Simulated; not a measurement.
Crystal: BIr.

```
B Ir
1.0
     2.73593    0.00000    0.00000
     0.00000    2.73593    0.00000
     0.00000    0.00000    2.73593
B Ir
1 1
Direct
  0.50000 0.50000 0.50000
  0.00000 0.00000 0.00000
```

The cell was built by a generator and needn't be a form met in nature.

| Item | Value |
| --- | --- |
| Program | unnamed code |
| Task | relaxation of cell and atoms |
| Functional | HSE06 |
| Potentials or basis | built-in PAW |
| Cutoff | 420 eV (not typed: the program's choice for these potentials) |
| k mesh | 5 × 5 × 5 |
| Occupations | fermi-dirac, width 0.05 eV |
| Spin | no spin polarisation |

At the start: volume 10.24 Å³/atom.

Q: Where does the relaxation end?

A: It ends after 5 steps and the volume is 10.00 Å³/atom (-2.3 %); space group Pm-3m (No. 221, to 0.05 Å).

The path:
```csv
step,energy change (eV),largest force (eV/Å),volume (Å³)
1,0.0000,0.0000,20.48
2,-0.0074,0.0000,19.69
3,-0.0132,0.0000,20.02
4,-0.0132,0.0000,20.01
5,-0.0128,0.0000,20.01
```

Final structure:
```
B Ir
1.0
     2.71465    0.00000    0.00000
     0.00000    2.71465    0.00000
     0.00000    0.00000    2.71465
B Ir
1 1
Direct
  0.50000 0.50000 0.50000
  0.00000 0.00000 0.00000
```

Caveat: the k mesh is coarse (spacing up to 0.46 Å⁻¹), so the values aren't converged, least of all with exact exchange; the plane-wave basis is chosen anew once the cell has moved, so the energies of steps on either side of that aren't comparable; the PAW data sets come from PBE, with cores solved anew for the run's functional, which leaves a small shift of forces and pressure.

The HSE06 cell relaxation behind this (2 atoms in its input) took 23 s of wall time on one NVIDIA H100 GPU, with 2 threads of AMD EPYC 7R13 (Zen 3). The host was shared with other jobs. The program was a development build.
